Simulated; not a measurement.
SrBr₂ built on the CdCl2 prototype (it has left that coordination), relaxed with r2SCAN+rVV10, was run under altered settings. All numbers are computed, without spin polarisation but where a row says otherwise.

```
CELL_PARAMETERS angstrom
2.59881 1.50042 4.24184
-2.59881 1.50042 4.24184
0.00000 -3.00085 4.24184
ATOMIC_POSITIONS crystal
Sr 0.00000 0.00000 0.00000
Br 0.25007 0.25007 0.25007
Br 0.74993 0.74993 0.74993
```

The base run's other keys:
```yaml
kpoints:
  mp_grid: { grid: [4, 4, 4] }
hamiltonian:
  xc: pbe
scf:
  occupations: { method: fixed }
  n_extra_bands: 4
```

It takes 6 iterations with 1917 plane waves at 420 eV and 13 k points, and leaves a mean stress of +1.27 GPa. The gap over this mesh is 4.263 eV. It ran on 4 threads of Arm Neoverse N1 (shared host).

Outcomes, with energy and stress as changes against the base:

| setting | outcome | ΔF (meV/atom) | Δ mean stress (GPa) | gap on the mesh (eV) | iterations | wall time |
| --- | --- | --- | --- | --- | --- | --- |
| basis.xc_grid: 3 | converged | 0.0 | 0.00 | 4.263 | 6 | 0.93 s |
| scf.mixing.ndim: 30 | converged | 0.0 | 0.00 | 4.263 | 6 | 0.87 s |
| scf.occupations: methfessel_paxton 0.05 | converged | 0.0 | 0.00 | 4.263 | 5 | 0.81 s |
| scf.mixing.ndim: 1 | converged | 0.0 | 0.00 | 4.263 | 15 | 1.2 s |
| scf.occupations: cold 0.05 | converged | 0.0 | 0.00 | 4.263 | 5 | 0.82 s |
| scf.occupations: methfessel_paxton 0.2 | converged | 0.0 | 0.00 | 4.263 | 5 | 0.81 s |
| scf.eigensolver.kind: dense | cut off | – | – | – | 2 | 61 s |
| scf.occupations: methfessel_paxton 0.001 | converged | 0.0 | 0.00 | 4.263 | 5 | 0.86 s |
| scf.occupations: fermi_dirac 0.2 | converged | 0.0 | 0.00 | 4.263 | 6 | 0.91 s |
| scf.n_extra_bands: 24 | converged | 0.0 | 0.00 | 4.263 | 6 | 1.2 s |
| basis.ecutwfc: 350 | converged, warned | +0.8 | 0.00 | 4.264 | 6 | 0.77 s |
| kpoints.mp_grid.shift: [0, 0, 0.5] | converged, warned | -0.1 | 0.00 | 4.809 | 6 | 1.2 s |
| scf.occupations: gaussian 1.5 | converged | -3.0 | +0.02 | 4.268 | 6 | 0.94 s |

A dash marks a value that wasn't obtained or can't be compared. «Cut off» means the job's short time limit, which needn't be the setting's fault. Stress is positive in compression. Its mean hides that meshes of lower symmetry stress the axes unequally. The base took 1.1 s.

- scf.eigensolver.kind: dense. It was cut off at its time limit, after 2 iterations (the base needs 6). Error: SIGTERM received: cancelled by the caller after 2 completed SCF iterations
- basis.ecutwfc: 350. 1459 plane waves in place of 1917. Energy, stress and gap stay within 1 meV an atom, 0.1 GPa and 0.005 eV of the base. Even this lower cutoff holds these numbers. Warned: cutoff below recommended.
- kpoints.mp_grid.shift: [0, 0, 0.5]. The free energy moves by -0.1 meV an atom, the mean stress by 0.00 GPa and the gap on the mesh by +0.546 eV (to 4.809). The mesh breaks the crystal's symmetry, so the stress, and any force that symmetry no longer fixes, lose it too. The gap changes mostly because other points are sampled; a mesh that misses a band edge overestimates it. Warned: symmetry narrowed by mesh.
- scf.occupations: gaussian 1.5. The free energy moves by -3.0 meV an atom, the mean stress by +0.02 GPa and the gap on the mesh by +0.005 eV (to 4.268). The term −TS is -28 meV an atom. A width of 1.5 eV moves electrons across a gap of 4.26 eV: this is no longer the ground state.

Within 1 meV an atom, 0.1 GPa and 0.005 eV of the base stay: basis.xc_grid: 3; scf.mixing.ndim: 30; scf.occupations: methfessel_paxton 0.05; scf.mixing.ndim: 1; scf.occupations: cold 0.05; scf.occupations: methfessel_paxton 0.2; scf.occupations: methfessel_paxton 0.001; scf.occupations: fermi_dirac 0.2; scf.n_extra_bands: 24; basis.ecutwfc: 350.

Spin-orbit coupling is left out.
